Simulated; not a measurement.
A strain series on MoOTe as a Janus 2H monolayer with r2SCAN; the unstrained cell is the r2SCAN minimum. All values are calculated for a non-magnetic cell, which may be hypothetical.

Input of the unstrained run:
```yaml
crystal:
  lattice:
    - [3.1822474645, 0.0, 0.0]
    - [-1.5911237322, 2.7559071453, 0.0]
    - [0.0, 0.0, 30.4332039184]
  atoms:
    - { symbol: Mo, position: [0.3333333333, 0.6666666667, 0.3057655389] }
    - { symbol: O, position: [0.6666666667, 0.3333333333, 0.3398493393] }
    - { symbol: Te, position: [0.6666666667, 0.3333333333, 0.2415739985] }
  periodic: [true, true, false]
kpoints:
  mp_grid: { grid: [12, 12, 1] }
  band_path:
    path:
      - [0.0, 0.0, 0.0]
      - [0.5, 0.0, 0.0]
      - [0.3333333333, 0.3333333333, 0.0]
      - [0.4333333333, 0.1333333333, 0.0]
    npoints: 1
hamiltonian:
  xc: r2scan
scf:
  occupations: { method: fixed }
  n_extra_bands: 4
output:
  forces: true
  stress: true
  eigenvalues: true
```

Its main results, and the levels near the gap at the points of the path (eV from the Fermi energy, bands numbered from 0, names kept under strain):
```
Crystal: 3 atoms, lattice volume = 266.899 Å³
Basis set: ecut = 500 eV, 6753 PW (Γ)
Symmetry: 6 space group operations
Space group: P3m1 (ITA 156)
k-points: 19 of 144 (time reversal used)
Free energy (F): -12530.638510 eV
Fermi energy:    -4.790413 eV
--- Forces (eV/Å), atoms counted from 1 ---
  atom   1  Mo      0.00000      0.00000      0.00207
  atom   2  O       0.00000      0.00000    -0.00066
  atom   3  Te      0.00000      0.00000    -0.00149
--- 2D stress c σ (N/m, compression-positive) ---
       -0.000306       0.000000       0.000000
        0.000000      -0.000306       0.000000
        0.000000       0.000000       0.000000
  P = ½ c Tr σ = -0.0003 N/m
```
```tsv
point	band_15	band_16	band_17	band_18	band_19	band_20
Γ	-1.503	-1.503	0.000	1.959	1.959	2.944
M	-3.277	-1.718	-1.165	0.476	1.414	2.362
K	-4.523	-2.983	-1.466	0.302	1.311	2.594
(0.433,0.133,0)	-3.261	-3.010	-0.988	0.407	1.428	2.530
```

In-plane biaxial -1.0 %. The input changes in these blocks:
```yaml
crystal:
  lattice:
    - [3.1504249898, 0.0, 0.0]
    - [-1.5752124949, 2.7283480739, 0.0]
    - [0.0, 0.0, 30.4332039184]
  atoms:
    - { symbol: Mo, position: [0.3333333333, 0.6666666667, 0.3057769783] }
    - { symbol: O, position: [0.6666666667, 0.3333333333, 0.3402438869] }
    - { symbol: Te, position: [0.6666666667, 0.3333333333, 0.2411680115] }
  periodic: [true, true, false]
```

```
Crystal: 3 atoms, lattice volume = 261.587 Å³
Basis set: ecut = 500 eV, 6591 PW (Γ)
Symmetry: 6 space group operations
Space group: P3m1 (ITA 156)
k-points: 19 of 144 (time reversal used)
Free energy (F): -12530.628084 eV
Fermi energy:    -4.828367 eV
--- Forces (eV/Å), atoms counted from 1 ---
  atom   1  Mo      0.00000      0.00000    -0.00043
  atom   2  O       0.00000      0.00000      0.00029
  atom   3  Te      0.00000      0.00000      0.00022
--- 2D stress c σ (N/m, compression-positive) ---
        1.950709       0.000000       0.000000
        0.000000       1.950709       0.000000
        0.000000       0.000000       0.000000
  P = ½ c Tr σ = 1.9507 N/m
```
```tsv
point	band_15	band_16	band_17	band_18	band_19	band_20
Γ	-1.387	-1.387	0.000	2.057	2.057	2.924
M	-3.309	-1.560	-1.152	0.520	1.572	2.506
K	-4.500	-3.021	-1.447	0.396	1.383	2.757
(0.433,0.133,0)	-3.259	-2.982	-0.939	0.467	1.555	2.656
```

r2SCAN: the gap goes from 0.302 to 0.396 eV (+0.094 eV).

Uniaxial +3.0 % along x, other directions held. The input changes in these blocks:
```yaml
crystal:
  lattice:
    - [3.2777148884, 0.0, 0.0]
    - [-1.6388574442, 2.7559071453, 0.0]
    - [0.0, 0.0, 30.4332039184]
  atoms:
    - { symbol: Mo, position: [0.3321536388, 0.6643072775, 0.3057588122] }
    - { symbol: O, position: [0.6674779631, 0.3349559262, 0.3392721059] }
    - { symbol: Te, position: [0.6670350648, 0.3340701295, 0.2421579587] }
  periodic: [true, true, false]
scf:
  occupations: { method: fermi_dirac, width: 0.02 }
  n_extra_bands: 4
```

```
Crystal: 3 atoms, lattice volume = 274.906 Å³
Basis set: ecut = 500 eV, 6917 PW (Γ)
Symmetry: 2 space group operations
Space group: Cm (ITA 8)
k-points: 43 of 144 (time reversal used)
Free energy (F): -12530.605323 eV
Fermi energy:    -4.662794 eV
--- Forces (eV/Å), atoms counted from 1 ---
  atom   1  Mo      0.00000      0.00310    -0.00122
  atom   2  O       0.00000    -0.00105      0.00040
  atom   3  Te      0.00000    -0.00205      0.00059
--- 2D stress c σ (N/m, compression-positive) ---
       -3.878999       0.000000       0.000000
        0.000000      -1.154476       0.000000
        0.000000       0.000000       0.000000
  P = ½ c Tr σ = -2.5167 N/m
```
```tsv
point	band_15	band_16	band_17	band_18	band_19	band_20
Γ	-1.850	-1.625	-0.082	1.640	1.850	2.894
M	-3.351	-1.894	-1.269	0.319	1.142	2.082
K	-4.627	-2.992	-1.563	0.097	1.137	2.272
(0.433,0.133,0)	-3.356	-3.048	-1.139	0.235	1.174	2.271
```

r2SCAN: the gap goes from 0.302 to 0.179 eV (-0.123 eV).

Another run changes these blocks:
```yaml
crystal:
  lattice:
    - [3.1663362271, 0.0, 0.0]
    - [-1.5831681136, 2.7421276096, 0.0]
    - [0.0, 0.0, 30.4332039184]
  atoms:
    - { symbol: Mo, position: [0.3333333333, 0.6666666667, 0.3057765674] }
    - { symbol: O, position: [0.6666666667, 0.3333333333, 0.3400426272] }
    - { symbol: Te, position: [0.6666666667, 0.3333333333, 0.2413696821] }
  periodic: [true, true, false]
```

```
Crystal: 3 atoms, lattice volume = 264.236 Å³
Basis set: ecut = 500 eV, 6687 PW (Γ)
Symmetry: 6 space group operations
Space group: P3m1 (ITA 156)
k-points: 19 of 144 (time reversal used)
Free energy (F): -12530.635940 eV
Fermi energy:    -4.806926 eV
--- Forces (eV/Å), atoms counted from 1 ---
  atom   1  Mo      0.00000      0.00000    -0.00464
  atom   2  O       0.00000      0.00000      0.00272
  atom   3  Te      0.00000      0.00000      0.00194
--- 2D stress c σ (N/m, compression-positive) ---
        0.952085       0.000000       0.000000
        0.000000       0.952085       0.000000
        0.000000       0.000000       0.000000
  P = ½ c Tr σ = 0.9521 N/m
```
```tsv
point	band_15	band_16	band_17	band_18	band_19	band_20
Γ	-1.446	-1.446	0.000	2.007	2.007	2.932
M	-3.295	-1.641	-1.159	0.496	1.490	2.431
K	-4.515	-3.004	-1.458	0.347	1.345	2.676
(0.433,0.133,0)	-3.260	-3.000	-0.965	0.435	1.489	2.590
```

Q: Which strain is this, and what did it do?

A: In-plane biaxial -0.5 %, atoms relaxed again. r2SCAN: the gap goes from 0.302 to 0.347 eV (+0.045 eV).

Xy shear, engineering strain (angle) +4.0 %. The input changes in these blocks:
```yaml
crystal:
  lattice:
    - [3.1822474645, 0.0636449493, 0.0]
    - [-1.5360055893, 2.7240846707, 0.0]
    - [0.0, 0.0, 30.4332039184]
  atoms:
    - { symbol: Mo, position: [0.3306491237, 0.6668840267, 0.3057867969] }
    - { symbol: O, position: [0.6690514368, 0.3334114907, 0.3398295557] }
    - { symbol: Te, position: [0.6669661062, 0.3330378159, 0.2415725241] }
  periodic: [true, true, false]
output:
  forces: true
  stress: true
  eigenvalues: true
  write_density: true
  write_potential: true
  elf: true
  volumetric_format: npy
```

```
Crystal: 3 atoms, lattice volume = 266.792 Å³
Basis set: ecut = 500 eV, 6755 PW (Γ)
Symmetry: 1 space group operations
Space group: P1 (ITA 1)
k-points: 74 of 144 (time reversal used)
Free energy (F): -12530.615269 eV
Fermi energy:    -4.785860 eV
--- Forces (eV/Å), atoms counted from 1 ---
  atom   1  Mo      0.00060    -0.00059    -0.00167
  atom   2  O     -0.00003      0.00080      0.00121
  atom   3  Te    -0.00057    -0.00020      0.00037
--- 2D stress c σ (N/m, compression-positive) ---
        0.126850      -2.116021       0.000000
       -2.116021       0.219301       0.000000
        0.000000       0.000000       0.000000
  P = ½ c Tr σ = 0.1731 N/m
```
```tsv
point	band_15	band_16	band_17	band_18	band_19	band_20
Γ	-1.667	-1.327	0.000	1.823	2.106	2.942
M	-3.420	-1.428	-1.220	0.457	1.468	2.319
K	-4.529	-2.980	-1.452	0.301	1.305	2.605
(0.433,0.133,0)	-3.333	-2.844	-1.004	0.398	1.429	2.516
```

r2SCAN: the gap goes from 0.302 to 0.301 eV (-0.001 eV).

Spin-orbit coupling is left out, which matters wherever the heavy atoms make up the band edges.

For some runs the program warns that the potential is rough where the density is thin, which bears on empty states near the vacuum.

Run times: 5 timed runs behind this (r2SCAN single point; inputs of 3 atoms) took 20 to 88 s of wall time each (median 21 s), on 4 threads of Intel Xeon at 2.5 GHz (Skylake/Cascade Lake). Launch command: `dft run input.yaml --threads 4 --pin off --max-ram 5529MiB --backend cpu --events-out ev --progress --plain --runs-dir out`. The hosts were shared, so the times are rough. The program was a development build.
